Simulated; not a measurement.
InGa3N4, ordered on the zincblende lattice (I-42m) with 8 atoms a cell at its r2SCAN geometry, run in a PAW code at 3 levels of theory. No magnetic order and no zero-point or thermal motion; the cell was built from a prototype and may be hypothetical.

The PBE+SOC input:
```yaml
crystal:
  lattice:
    - [-2.3146268659, 2.3146268659, 4.6006013586]
    - [2.3146268659, -2.3146268659, 4.6006013586]
    - [2.3146268659, 2.3146268659, -4.6006013586]
  atoms:
    - { symbol: Ga, position: [0.75, 0.25, 0.5] }
    - { symbol: "N", position: [0.135361689, 0.5996843389, 0.0] }
    - { symbol: Ga, position: [0.5, 0.5, 0.0] }
    - { symbol: "N", position: [0.864638311, 0.864638311, 0.46432265] }
    - { symbol: Ga, position: [0.25, 0.75, 0.5] }
    - { symbol: "N", position: [0.5996843389, 0.135361689, 0.0] }
    - { symbol: In, position: [0.0, 0.0, 0.0] }
    - { symbol: "N", position: [0.4003156611, 0.4003156611, 0.53567735] }
kpoints:
  mp_grid: { grid: [8, 8, 8] }
  band_path:
    path:
      - [0.0, 0.0, 0.0]
      - [0.0, 0.0, 0.5]
      - [0.25, 0.25, 0.25]
      - [0.0, 0.5, 0.0]
      - [0.5, 0.5, -0.5]
      - [0.3132809195, 0.6867190805, -0.3132809195]
      - [-0.3132809195, 0.3132809195, 0.3132809195]
      - [-0.1265618391, 0.1265618391, 0.5]
      - [0.5, 0.5, -0.1265618391]
    npoints: 1
hamiltonian:
  xc: pbe
scf:
  occupations: { method: fermi_dirac, width: 0.02 }
  n_extra_bands: 12
magnetization:
  noncollinear: true
  spin_orbit: true
output:
  forces: true
  stress: true
  eigenvalues: true
```

Main results, then, where recorded, the levels near the gap in eV from the Fermi energy (columns number the bands from 0), one row a point of the path (Γ, X, P, N, M, S, S₀, R, G):
```
Crystal: 8 atoms, lattice volume = 98.591 Å³
Symmetry: 8 space group operations + 8 with time reversal
Magnetic group: BNS 121.328 (UNI 988)
```
```
Basis set: ecut = 420 eV, 1975 PW (Γ)
Bands: 84, of which v1, the nominal top of the filled ones, is band 72 counted from 1 (71 counted from 0)
k-points: 59 of 512 (time reversal used)
Free energy (F): -18487.216411 eV
Fermi energy:    10.286333 eV
--- Forces (eV/Å), atoms counted from 1 ---
  atom   1  Ga      0.00000      0.00000      0.00000
  atom   2  N       0.01655    -0.01655      0.00828
  atom   3  Ga      0.00000      0.00000      0.00000
  atom   4  N       0.01655      0.01655    -0.00828
  atom   5  Ga      0.00000      0.00000      0.00000
  atom   6  N     -0.01655      0.01655      0.00828
  atom   7  In      0.00000      0.00000      0.00000
  atom   8  N     -0.01655    -0.01655    -0.00828
--- Stress (GPa, compression-positive) ---
        5.451783       0.000000       0.000000
        0.000000       5.451783       0.000000
        0.000000       0.000000       5.472009
  P = ⅓ Tr σ = 5.4585 GPa (54.585 kbar)
```
```tsv
band_66	band_67	band_68	band_69	band_70	band_71	band_72	band_73	band_74	band_75	band_76	band_77
-0.614	-0.614	-0.522	-0.522	-0.513	-0.513	0.499	0.499	2.758	2.758	5.483	5.483
-1.438	-1.438	-1.207	-1.207	-1.166	-1.166	3.466	3.466	3.618	3.618	5.247	5.247
-1.677	-1.677	-1.233	-1.233	-1.197	-1.197	3.921	3.921	4.279	4.279	4.288	4.288
-2.042	-2.042	-1.509	-1.509	-1.461	-1.461	3.887	3.887	4.171	4.171	5.596	5.596
-2.246	-2.246	-1.639	-1.639	-1.576	-1.576	2.797	2.797	2.835	2.835	3.292	3.292
-2.372	-2.326	-1.377	-1.342	-1.310	-1.283	3.443	3.444	4.321	4.342	4.767	4.777
-2.372	-2.326	-1.377	-1.342	-1.310	-1.283	3.443	3.444	4.321	4.342	4.767	4.777
-1.598	-1.564	-1.395	-1.368	-1.241	-1.240	3.509	3.519	3.918	3.945	5.242	5.248
-1.598	-1.564	-1.395	-1.368	-1.241	-1.240	3.509	3.519	3.918	3.945	5.242	5.248
```

With PBE+SOC the gap is 1.01 eV and direct, at Γ.

Task: In the first input these blocks are replaced (the band path and keys that only write files left aside):
```yaml
hamiltonian:
  xc: r2scan
scf:
  occupations: { method: fixed }
  n_extra_bands: 6
```
(magnetization left out)
What comes out?

Result:
```
Basis set: ecut = 500 eV, 2477 PW (Γ)
Bands: 42, of which v1, the nominal top of the filled ones, is band 36 counted from 1 (35 counted from 0)
k-points: 59 of 512 (time reversal used)
Free energy (F): -18525.687362 eV
Fermi energy:    9.512811 eV
--- Forces (eV/Å), atoms counted from 1 ---
  atom   1  Ga      0.00000      0.00000      0.00000
  atom   2  N     -0.00036      0.00036      0.00041
  atom   3  Ga      0.00000      0.00000      0.00000
  atom   4  N     -0.00036    -0.00036    -0.00041
  atom   5  Ga      0.00000      0.00000      0.00000
  atom   6  N       0.00036    -0.00036      0.00041
  atom   7  In      0.00000      0.00000      0.00000
  atom   8  N       0.00036      0.00036    -0.00041
--- Stress (GPa, compression-positive) ---
       -0.004118       0.000000       0.000000
        0.000000      -0.004118       0.000000
        0.000000       0.000000      -0.011509
  P = ⅓ Tr σ = -0.0066 GPa (-0.066 kbar)
```
```tsv
band_33	band_34	band_35	band_36	band_37	band_38
-0.095	0.000	0.000	1.375	3.674	6.505
-0.941	-0.689	-0.679	4.478	4.626	6.326
-1.193	-0.713	-0.713	4.924	5.317	5.317
-1.541	-0.998	-0.983	4.863	5.180	6.621
-1.797	-1.114	-1.114	3.738	3.738	4.238
-1.883	-0.856	-0.802	4.400	5.343	5.757
-1.883	-0.856	-0.802	4.400	5.343	5.757
-1.087	-0.876	-0.743	4.508	4.955	6.307
-1.087	-0.876	-0.743	4.508	4.955	6.307
```
With r2SCAN the gap is 1.37 eV and direct, at Γ. The mean stress is close to zero (-0.01 GPa).

Task: In the first input these blocks are replaced (the band path and keys that only write files left aside):
```yaml
kpoints:
  mp_grid: { grid: [4, 4, 4] }
hamiltonian:
  xc: hse06
scf:
  occupations: { method: fixed }
  n_extra_bands: 6
```
(magnetization left out)
What comes out?

Result:
```
Basis set: ecut = 420 eV, 1975 PW (Γ)
Bands: 42, of which v1, the nominal top of the filled ones, is band 36 counted from 1 (35 counted from 0)
k-points: 13 of 64 (time reversal used)
Exchange kernel: α = 0.2500, screened, ω = 0.2079 Å⁻¹, Wigner–Seitz truncation, v(0) = 1044.2081 eV·Å³, q-mesh 4×4×4
hybrid outer 1: dexx = +3.748e-2 eV, tail = 1.04e-4 eV
hybrid outer 2: dexx = +1.631e-6 eV, tail = 4.78e-8 eV, Δε = 2.69e-3 eV, ΔF = 1.72e-3 eV/Å
Free energy (F): -18490.334747 eV
Fermi energy:    8.975894 eV
--- Forces (eV/Å), atoms counted from 1 ---
  atom   1  Ga      0.00000      0.00000      0.00000
  atom   2  N       0.06703    -0.06703      0.06757
  atom   3  Ga      0.00000      0.00000      0.00000
  atom   4  N       0.06703      0.06703    -0.06757
  atom   5  Ga      0.00000      0.00000      0.00000
  atom   6  N     -0.06703      0.06703      0.06757
  atom   7  In      0.00000      0.00000      0.00000
  atom   8  N     -0.06703    -0.06703    -0.06757
--- Stress (GPa, compression-positive) ---
       -0.506763       0.000000       0.000000
        0.000000      -0.506763       0.000000
        0.000000       0.000000      -0.476404
  P = ⅓ Tr σ = -0.4966 GPa (-4.966 kbar)
```
```tsv
band_33	band_34	band_35	band_36	band_37	band_38
-0.095	0.000	0.000	2.155	4.332	7.271
-0.987	-0.726	-0.723	5.324	5.499	7.281
-1.237	-0.757	-0.757	5.829	6.194	6.194
-1.629	-1.051	-1.027	5.757	6.020	7.394
-1.880	-1.179	-1.179	4.394	4.394	5.056
-1.980	-0.895	-0.845	5.155	6.242	6.511
-1.980	-0.895	-0.845	5.155	6.242	6.511
-1.137	-0.917	-0.790	5.374	5.819	7.149
-1.137	-0.917	-0.790	5.374	5.819	7.149
```
The HSE06 gap is direct at Γ: 2.15 eV. With the atoms held, the mean pressure is -0.5 GPa (compression positive). The stress of a hybrid is loosely converged here.

Small level splittings and stresses of the hybrids carry the error of their coarser meshes.

Totals of different functionals, or with and without spin-orbit coupling, can't be compared.

Only the levels marked +SOC include spin-orbit coupling.

The meshes of the hybrids are coarse, so their gaps aren't converged to the digits shown.

Time and hardware: 6 timed runs behind this (inputs of 8 atoms) took 15 s to 1.8 min of wall time each (median 62 s), on 4 threads of Arm Neoverse V1. For example: PBE band structure, 15 s; r2SCAN single point, 24 s; PBE relaxation, 62 s; r2SCAN relaxation, 63 s; HSE06 single point, 1.8 min. Launch command: `dft run input.yaml --threads 4 --pin off --max-ram 6451MiB --backend cpu --events-out ev --progress --plain --runs-dir out`. This isn't a like-for-like benchmark. The hosts were shared, and the program was a development build.
